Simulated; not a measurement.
AgAu:

```
Ag Au
1.0
     3.05738    0.00000    0.00000
     0.00000    3.05738    0.00000
     0.00000    0.00000    4.29529
Ag Au
1 1
Direct
  0.00000 0.00000 0.00000
  0.50000 0.50000 0.50000
```

The cell was built by a generator and needn't be a form met in nature.

The cell isn't the ideal one: as made, not relaxed: species swapped into the TiAg type (P4/mmm, No. 123).

Base run:

- Program: an electronic-structure code
- Functional: PBE
- Potentials or basis: built-in PAW
- Cutoff: 420 eV
- Density cutoff: 1680 eV
- k mesh: 9 × 9 × 6
- Occupations: fermi-dirac, width 0.05 eV
- Spin: no spin polarisation

Its results: band gap on the k mesh none (metal or under the smearing width); pressure -9.5 GPa.

The run is repeated on the same cell with these changes: functional from PBE to r2SCAN; cutoff from 420 eV to 500 eV; density cutoff from 1680 eV to 2000 eV. What comes out?

Band gap on the k mesh none (metal or under the smearing width); pressure -12.0 GPa.

Caveats: the PAW data sets come from PBE, with cores solved anew for the run's functional, which leaves a small shift of forces and pressure (some runs).

Not every run made on this cell is shown here.

Wall time of the runs with 2 atoms in the input: PBE single point, 1.6 s on one thread of Intel Xeon at 2.3 GHz; r2SCAN band structure, 8.2 s on 2 threads of Intel Xeon at 2.7 GHz. Each time covers all that its run computed. The hosts were shared with other jobs. The program was a development build.
